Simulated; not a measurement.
**Al3Ru2N: competing structures**

Computed with DFT PBE, scalar-relativistic, plane waves, PAW. All cells share a 420 eV cutoff and Γ-centred k meshes spaced at most about 0.3 Å⁻¹ (about 0.25 or finer for metals, 2π included). No spin polarisation.

Formation energies are uncorrected and refer to the elements' standard structures at the same level (N₂ as a molecule).

These are static total energies at zero pressure. The comparison covers the computed candidates alone.

Invented guesses were relaxed alike, and ends that match in structure were merged. ΔE counts from the first row. Coordination counts Al or Ru atoms around N (for each partner element, those within 1.25 times its shortest distance or 1.15 times the sum of covalent radii, where it is the nearest in units of that sum or under 1.3; the shortest distance is added where it exceeds 1.18 times the sum of covalent radii). The ends were matched against large subsets of the Crystallography Open Database and the Materials Project, so a missing match doesn't prove that a structure is unreported.

| # | reached from | type and space group | atoms | Å³/atom | coordination | ΔE (meV/atom) | gap on mesh (eV) | in databases |
| --- | --- | --- | --- | --- | --- | --- | --- | --- |
| 1 | Ti2Be3Ga type (R-3m) | R-3m (No. 166) | 6 | 12.9 | N 6 | 0 | 0.00 | no match |
| 2 | LaNi3Rh2 type (Cmmm) | Cmmm (No. 65) | 6 | 17.3 | N 2 | 230 | 0.00 | no match |
| 3 | CsAu3S2 type (P-3m1), changed on relaxing | P6/mmm (No. 191) | 6 | 15.0 | N 6 from 2.5 Å | 490 | 0.00 | no match |
| 4 | ErCo3B2 type (P6/mmm) | P6/mmm (No. 191) | 6 | 15.5 | N 6 from 3.0 Å | 700 | 0.00 | no match |

The lowest: Space group R-3m (No. 166), trigonal, a = 5.260 Å, c = 9.675 Å. Al has 2 N at 2.21 Å, 2 Ru at 2.47 Å, 4 Al at 2.63 Å and 4 Ru at 2.92 Å; around Ru lie 3 Al at 2.47 Å, 1 Ru at 2.55 Å, 6 Al at 2.92 Å, 3 N at 3.06 Å and 3 Ru at 3.11 Å; N is surrounded by 6 Al at 2.21 Å and 6 Ru at 3.06 Å. Its energy over the elements is +0.05 eV/atom. It can't be a ground state, since the elements alone are lower. An observed structure of this formula, if there is one, may be missing.

```yaml
crystal:
  lattice:
    - [2.63004, 1.51845, 3.22489]
    - [-2.63004, 1.51845, 3.22489]
    - [0.00000, -3.03691, 3.22489]
  atoms:
    - { symbol: Al, position: [0.00000, 0.50000, 0.50000] }
    - { symbol: Al, position: [0.50000, 0.00000, 0.50000] }
    - { symbol: Al, position: [0.50000, 0.50000, 0.00000] }
    - { symbol: Ru, position: [0.13201, 0.13201, 0.13201] }
    - { symbol: Ru, position: [0.86799, 0.86799, 0.86799] }
    - { symbol: N, position: [0.50000, 0.50000, 0.50000] }
```

The second: Space group Cmmm (No. 65), orthorhombic, a = 4.791 Å, b = 9.800 Å, c = 4.422 Å. Al on a site of symmetry m2m has 1 N at 1.75 Å, 4 Ru at 2.61 Å and 2 Al at 2.78 Å; around Al on a site of symmetry mmm lie 4 Ru at 2.73 Å; around Ru lie 2 Ru at 2.40 Å and 6 Al at 2.61–2.73 Å; N is surrounded by 2 Al at 1.75 Å. Counting Al or Ru atoms around N, the first has N 6 and the second has N 2. Cells relaxed within their symmetry can be saddle points.

```cif
data_structure
_symmetry_space_group_name_H-M 'Cmmm'
_symmetry_Int_Tables_number 65
_cell_length_a 4.7909
_cell_length_b 9.7998
_cell_length_c 4.4217
_cell_angle_alpha 90.000
_cell_angle_beta 90.000
_cell_angle_gamma 90.000
_cell_volume 207.60
loop_
_atom_site_label
_atom_site_type_symbol
_atom_site_symmetry_multiplicity
_atom_site_Wyckoff_symbol
_atom_site_fract_x
_atom_site_fract_y
_atom_site_fract_z
_atom_site_occupancy
Al1 Al 4 i 0.50000 0.17810 0.00000 1
Al2 Al 2 d 0.00000 0.00000 0.50000 1
Ru1 Ru 4 f 0.25000 0.25000 0.50000 1
N1 N 2 b 0.50000 0.00000 0.00000 1
```

Some structure types and database cells were kept out of the candidates from the start, so a known form may be missing.
